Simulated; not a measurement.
The calculation used an electronic-structure code, DFT PBE, scalar-relativistic, plane waves, PAW. All cells share a 420 eV cutoff and Γ-centred k meshes spaced at most about 0.3 Å⁻¹ (2π included). No spin polarisation in the final relaxations.

All energies are static (0 K, no zero-point motion). All come from trial cells, and lower structures may exist.

Question: Order these relaxed structures of HfSnO4 by energy, lowest first, with the energy over the lowest of them.
A.

```cif
data_structure
_symmetry_space_group_name_H-M 'P-4m2'
_symmetry_Int_Tables_number 115
_cell_length_a 3.5999
_cell_length_b 3.5999
_cell_length_c 5.4270
_cell_angle_alpha 90.000
_cell_angle_beta 90.000
_cell_angle_gamma 90.000
_cell_volume 70.33
loop_
_atom_site_label
_atom_site_type_symbol
_atom_site_symmetry_multiplicity
_atom_site_Wyckoff_symbol
_atom_site_fract_x
_atom_site_fract_y
_atom_site_fract_z
_atom_site_occupancy
Hf1 Hf 1 c 0.50000 0.50000 0.50000 1
Sn1 Sn 1 a 0.00000 0.00000 0.00000 1
O1 O 2 g 0.00000 0.50000 0.67820 1
O2 O 2 g 0.50000 0.00000 0.81573 1
```

B.

```cif
data_structure
_symmetry_space_group_name_H-M 'P1'
_symmetry_Int_Tables_number 1
_cell_length_a 3.5563
_cell_length_b 3.7461
_cell_length_c 5.5665
_cell_angle_alpha 79.618
_cell_angle_beta 87.221
_cell_angle_gamma 89.665
_cell_volume 72.86
loop_
_atom_site_label
_atom_site_type_symbol
_atom_site_symmetry_multiplicity
_atom_site_Wyckoff_symbol
_atom_site_fract_x
_atom_site_fract_y
_atom_site_fract_z
_atom_site_occupancy
Hf1 Hf 1 a 0.51065 0.43493 0.48712 1
Sn1 Sn 1 a 0.97123 0.06618 0.01137 1
O1 O 1 a 0.52898 0.98509 0.32742 1
O2 O 1 a 0.00753 0.51683 0.17861 1
O3 O 1 a 0.99562 0.47300 0.66173 1
O4 O 1 a 0.48599 0.02396 0.83374 1
```

C.

```cif
data_structure
_symmetry_space_group_name_H-M 'Cmmm'
_symmetry_Int_Tables_number 65
_cell_length_a 6.8582
_cell_length_b 6.9097
_cell_length_c 3.2276
_cell_angle_alpha 90.000
_cell_angle_beta 90.000
_cell_angle_gamma 90.000
_cell_volume 152.95
loop_
_atom_site_label
_atom_site_type_symbol
_atom_site_symmetry_multiplicity
_atom_site_Wyckoff_symbol
_atom_site_fract_x
_atom_site_fract_y
_atom_site_fract_z
_atom_site_occupancy
Hf1 Hf 2 a 0.00000 0.00000 0.00000 1
Sn1 Sn 2 c 0.50000 0.00000 0.50000 1
O1 O 4 i 0.50000 0.19436 0.00000 1
O2 O 4 h 0.19435 0.00000 0.50000 1
```

D.

```cif
data_structure
_symmetry_space_group_name_H-M 'P4/mmm'
_symmetry_Int_Tables_number 123
_cell_length_a 3.6241
_cell_length_b 3.6241
_cell_length_c 5.1239
_cell_angle_alpha 90.000
_cell_angle_beta 90.000
_cell_angle_gamma 90.000
_cell_volume 67.30
loop_
_atom_site_label
_atom_site_type_symbol
_atom_site_symmetry_multiplicity
_atom_site_Wyckoff_symbol
_atom_site_fract_x
_atom_site_fract_y
_atom_site_fract_z
_atom_site_occupancy
Hf1 Hf 1 a 0.00000 0.00000 0.00000 1
Sn1 Sn 1 d 0.50000 0.50000 0.50000 1
O1 O 4 i 0.50000 0.00000 0.24871 1
```

Answer: C (0 meV/atom), B (76 meV/atom), A (87 meV/atom), D (186 meV/atom). Forms: C Hf and Sn ordered on rutile sites, Cmmm; B P1; A Hf and Sn ordered on fluorite sites, P-4m2; D Hf and Sn ordered on fluorite sites, P4/mmm. Counting O atoms around Hf and Sn (those within 1.25 times the shortest such distance or 1.15 times the sum of covalent radii; a plus sign parts nearer from farther groups): C has Hf 6, Sn 6; B has Hf 7, Sn 6; A has Hf 4+4, Sn 4+4; D has Hf 8, Sn 8.

These runs have no spin–orbit coupling, which can matter for Hf. Cells relaxed within their symmetry can be saddle points. The P1 cell of HfSnO4 came from shaking the P-4m2 one. Some candidate types were left out of the draw beforehand, so a known form may be missing.

Timing: 4 of the runs behind this (PBE cell relaxation; inputs of 6 atoms) needed 11 to 59 s of wall time each, on one thread of AMD EPYC 9R45 (Zen 5). Launch command: `dft run input.yaml --threads 1 --pin off --max-ram 2560MiB --backend cpu --events-out ev --progress --plain --runs-dir out`. The hosts were shared, and the program was a development build.
